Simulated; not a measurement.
# Structure relaxation of CdGe3

All numbers below come from an electronic-structure code, DFT PBE, scalar-relativistic, plane waves, PAW. Cutoff 420 eV, Γ-centred k mesh, Gaussian smearing, no spin polarisation in the final step.

CdGe3 was placed on the BiF3 (D0_3) structure type (Fm-3m, No. 225), with Cd in place of Bi, Ge in place of F, at a guessed volume.

```xyz
4
Lattice="0.0000 3.5312 3.5312 3.5312 0.0000 3.5312 3.5312 3.5312 0.0000" Properties=species:S:1:pos:R:3 pbc="T T T"
Cd    0.0000    0.0000    0.0000
Ge    3.5312    3.5312    3.5312
Ge    1.7656    1.7656    1.7656
Ge    5.2968    5.2968    5.2968
```

Cell and atoms relax at zero pressure; the relaxation can't lower the symmetry of the start.

Formation energies are uncorrected and refer to the elements' standard structures at the same level.

(1) Describe the relaxed structure.

(2) What are its volume, energy, density and gap?

## Answers

(1) It keeps Fm-3m (No. 225). The result has the BiF3 (D0_3) structure. Conventional cell: a = 6.898 Å. Cd is coordinated by 8 Ge at 2.99 Å and 6 Ge at 3.45 Å; Ge on Wyckoff site b (1 atom of the primitive cell) is coordinated by 8 Ge at 2.99 Å and 6 Cd at 3.45 Å; around Ge on Wyckoff site c (2 atoms of the primitive cell) lie 4 Cd at 2.99 Å, 4 Ge at 2.99 Å and 6 Ge at 3.45 Å.

```xyz
4
Lattice="0.0000 3.4490 3.4490 3.4490 0.0000 3.4490 3.4490 3.4490 0.0000" Properties=species:S:1:pos:R:3 pbc="T T T"
Cd    0.0000    0.0000    0.0000
Ge    3.4490    3.4490    3.4490
Ge    1.7245    1.7245    1.7245
Ge    5.1735    5.1735    5.1735
```

(2) The volume per atom is 20.51 Å³ and the density is 6.68 g/cm³. The energy over the elements is 0.31 eV/atom and the gap on the 12×12×12 mesh is 0 eV (a metal).

The final run used a 12×12×12 mesh on its 4-atom cell and 0.10 eV smearing. For metals, differences of a few meV/atom aren't resolved. A structure relaxed within its symmetry needn't be a true minimum. The steps took about 100 core-seconds in all.

Cost: 3 runs of about 1.7 core-minutes in all, on Arm Neoverse V1 (shared hosts).